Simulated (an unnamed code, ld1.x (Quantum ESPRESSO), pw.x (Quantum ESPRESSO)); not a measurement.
# Equation-of-state test of one TM potential (Sc (Z = 21))

| Quantity | Value |
| --- | --- |
| Element | Sc (Z = 21) |
| Generator | ld1.x (Quantum ESPRESSO) 7.5 |
| Type | norm-conserving Troullier–Martins (Kleinman–Bylander form) |
| Functional | PBEsol |
| Relativity | scalar-relativistic |
| Frozen core | [Ar] |
| Valence charge | 3 |
| Reference configuration | 3d1 4s2 4p0 |
| Partial waves | 4p (bound, empty): rc 3.05 bohr; 3d (bound): rc 2.30 bohr; 4s (bound): rc 2.15 bohr |
| Local potential | the s channel |
| Core correction | none |

Crystal test: fcc Sc in pw.x 7.5, no spin, 12³ k-points, Fermi–Dirac smearing 0.01 Ry, cutoffs 55/220 Ry. The reference is all-electron LAPW (unnamed code) with the same functional, mesh and smearing; V0 and B0 come from Birch–Murnaghan fits to the pressures at five volumes. Errors are pseudo minus all-electron; Δ is the rms difference of the E(V) curves that follow from these fits, minima aligned, over ±6 % about the mean V0. Mesh and smearing are coarse, so the numbers serve the comparison and aren't converged zero-temperature values; the lattice is a test structure that the element need not adopt.

```csv
V (Å³/atom),P all-electron (GPa),P pseudo (GPa)
22.593,2.97,5.26
23.187,1.42,3.61
23.782,0.02,2.12
24.377,-1.24,0.77
24.971,-2.38,-0.46
```

All-electron: a0 = 4.566 Å (V0 = 23.79 Å³/atom), B0 = 53.1 GPa.

Pseudopotential: mean pressure error (GPa): +2.10; a0 (Å): 4.626; a0 error (%): +1.31; B0 error (%): -5.2; Δ (meV/atom): 10.7. This is a poor potential for the solid.

Task: At the middle volume, how do free energy and pressure move when the wave cutoff is lowered (ecutrho kept at four times it)?

Result:

| cutoff (Ry) | shift of F (meV/atom) | shift of P (GPa) |
| --- | --- | --- |
| 25 | +1492.0 | -25.60 |
| 33 | +220.4 | -8.18 |
| 44 | +8.4 | -0.51 |

The run at the middle volume (72 k-points, 10 iterations) took about 11 s on one core of a shared host (Neoverse-V1, 32 threads, 247 GiB, load 27).
